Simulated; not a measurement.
Relaxing an invented Si5Ge2 structure

These are results of an electronic-structure code, DFT PBE, scalar-relativistic, plane waves, PAW, not measurements. Cutoff 420 eV, Gaussian smearing, Γ-centred meshes. Cell and atoms relax first on a coarse mesh, the cell is then made exact in the group found at 0.06 to 0.08 Å, and last on a converged mesh; the steps can't lower the symmetry of their start. No spin polarisation.

Recipe of this trial structure of Si5Ge2: random cell by space group and Wyckoff sites (P4mm, No. 99). Its size is a rough estimate.

```
Si Ge
1.0
     4.71301    0.00000    0.00000
     0.00000    4.71301    0.00000
     0.00000    0.00000    5.79897
Si Ge
5 2
Direct
  0.50000 0.00000 0.71718
  0.00000 0.50000 0.71718
  0.50000 0.00000 0.98361
  0.00000 0.50000 0.98361
  0.00000 0.00000 0.10748
  0.50000 0.00000 0.43240
  0.00000 0.50000 0.43240
```

Energies over the elements count from the elements' standard structures at the same level, with no fitted energy shifts.

Task: What does it relax into?

Result: The symmetry stays P4mm (No. 99). The volume per atom shrinks by 4.5 %, from 18.4 to 17.6 Å³. The shortest distance goes from 1.55 Å (Si–Si) to 2.45 Å (Si–Si). The ratio c/a of the conventional cell changes by a factor of 1.96. Conventional cell: a = 3.708 Å, c = 8.952 Å. Around Si on a site of symmetry 2mm lie 1 Si at 2.45 Å, 4 Si at 2.62 Å and 1 Ge at 2.63 Å; Si on a second site of symmetry 2mm has 7 Si at 2.45–2.62 Å; Si on a site of symmetry 4mm is surrounded by 4 Si at 2.54 Å and 4 Ge at 2.83 Å; Ge is surrounded by 4 Ge at 2.62 Å, 1 Si at 2.63 Å and 2 Si at 2.83 Å.

```xyz
7
Lattice="3.7079 0.0000 0.0000 0.0000 3.7079 0.0000 0.0000 0.0000 8.9515" Properties=species:S:1:pos:R:3 pbc="T T T"
Si    1.8540    0.0000    6.3241
Si    0.0000    1.8540    6.3241
Si    1.8540    0.0000    8.7777
Si    0.0000    1.8540    8.7777
Si    0.0000    0.0000    1.5559
Ge    1.8540    0.0000    3.6966
Ge    0.0000    1.8540    3.6966
```

Task: Give its energy and gap.

Result:

- Energy over the elements: +0.38 eV/atom
- Gap on the 8×8×4 mesh of the 7-atom cell: 0 eV (a metal)

It can't be a ground state, since the elements alone are lower.

The last run used Gaussian smearing of 0.10 eV. Symmetry constrained the relaxation, so the result can be a saddle point. Another cell of the same search, in R32, lies 191 meV/atom lower, so this cell isn't the stable form at this level.

Timing: 3 of the runs behind this (PBE cell relaxation; inputs of 7 atoms) needed 1.9 to 3.5 min of wall time each, on one thread of Intel Xeon at 2.5 GHz (Skylake/Cascade Lake). Launch command: `dft run input.yaml --threads 1 --pin off --max-ram 2560MiB --backend cpu --events-out ev --progress --plain --runs-dir out`. The hosts were shared, and the program was a development build.
